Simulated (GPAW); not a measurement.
Crystal: VAs.

```
V As
1.0
     3.06811    0.00000    0.00000
     0.00000    3.06811    0.00000
     0.00000    0.00000    3.06811
V As
1 1
Direct
  0.00000 0.00000 0.00000
  0.50000 0.50000 0.50000
```

The cell was built by a generator and needn't be a form met in nature.

Base run:

* Program: GPAW 26.7.0
* Functional: r2SCAN
* Potentials or basis: GPAW PAW data sets (gpaw-data 1.2.1)
* Cutoff: 600 eV
* Basis: pw
* k mesh: 7 × 7 × 7
* Occupations: fermi-dirac, width 0.05 eV
* Spin: collinear spin, ferromagnetic start
* Starting moments: [2.0, 0.0] μB
* Hubbard terms: V d U = 4 eV

Its results: band gap on the k mesh none (metal or under the smearing width); pressure 27.8 GPa; net moment 2.90 μB per cell; site moments V +2.68; As -0.20 μB.

Question: The run is repeated on the same cell with these changes: hubbard terms from V d U = 4 eV to V d U = 2 eV. What comes out?

Answer: Band gap on the k mesh none (metal or under the smearing width); pressure 17.0 GPa; net moment 2.40 μB per cell; site moments V +2.34; As -0.26 μB.

Caveats: the PAW data sets were made with another functional, which shifts forces and pressure a little; the U is typed as a test and isn't derived for this compound.

Cost: two timed runs behind this (inputs of 2 atoms) took 2.1 min of wall time each, on one thread of Arm Neoverse V1. The hosts were shared with other jobs, which can slow a run.
